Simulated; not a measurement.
**Ti5Ge3 under strain — coordination and ⁴⁹Ti quadrupole coupling**

Cell: an entry of the Crystallography Open Database (COD), relaxed with PBE at fixed cell and then changed (z compressed by 1 %, ions relaxed).

```cif
data_structure
_symmetry_space_group_name_H-M 'P 1'
_symmetry_Int_Tables_number 1
_cell_length_a 7.5370
_cell_length_b 7.5370
_cell_length_c 5.1708
_cell_angle_alpha 90.000
_cell_angle_beta 90.000
_cell_angle_gamma 120.000
_cell_volume 254.38
loop_
_atom_site_label
_atom_site_type_symbol
_atom_site_fract_x
_atom_site_fract_y
_atom_site_fract_z
_atom_site_occupancy
Ti1 Ti 0.33333 0.66667 0.00000 1
Ti2 Ti 0.66667 0.33333 0.50000 1
Ti3 Ti 0.66667 0.33333 0.00000 1
Ti4 Ti 0.33333 0.66667 0.50000 1
Ti5 Ti 0.24913 0.00000 0.25000 1
Ti6 Ti 0.24913 0.24913 0.75000 1
Ti7 Ti 0.00000 0.24913 0.25000 1
Ti8 Ti 0.75087 0.00000 0.75000 1
Ti9 Ti 0.75087 0.75087 0.25000 1
Ti10 Ti 0.00000 0.75087 0.75000 1
Ge11 Ge 0.61005 0.00000 0.25000 1
Ge12 Ge 0.61005 0.61005 0.75000 1
Ge13 Ge 0.00000 0.61005 0.25000 1
Ge14 Ge 0.38995 0.00000 0.75000 1
Ge15 Ge 0.38995 0.38995 0.25000 1
Ge16 Ge 0.00000 0.38995 0.75000 1
```

Atom numbers follow the list; atoms alike are taken as one site, whose name carries the number of the first.

Level of theory: DFT, PBE, plane waves and PAW, scalar-relativistic, 420 eV cutoff, Γ-centred 6×6×7 k-points, Fermi–Dirac smearing 0.05 eV.

Q(⁴⁹Ti) = 247.0 mb.

Q: Order the Ti environments from the weakest to the strongest quadrupole coupling.
A. Ti5: 5 Ge at 2.58–2.79 Å, 10 Ti at 3.16–3.25 Å
B. Ti1: 8 Ti at 2.59–3.16 Å, 6 Ge at 2.66 Å

A: B (9.43 MHz, η = 0.00), A (21.8 MHz, η = 0.23).

An axis of threefold or higher order runs through Ti1, so V_zz lies along it and η is zero.

The run finds no gap above 0.1 eV (a metal, or nearly one), so the gradients can move by 10 % or more with the k-mesh.

Cost: the run behind this (16 atoms in its input) took 36 s of wall time on 4 threads of Intel Xeon Platinum 8375C (Ice Lake), with a peak memory of 1.6 GiB. Command: `dft run input.yaml --threads 4 --pin off --max-ram 8192MiB --backend cpu --events-out ev --progress --plain --runs-dir out`. The host was shared, and the program was a development build.
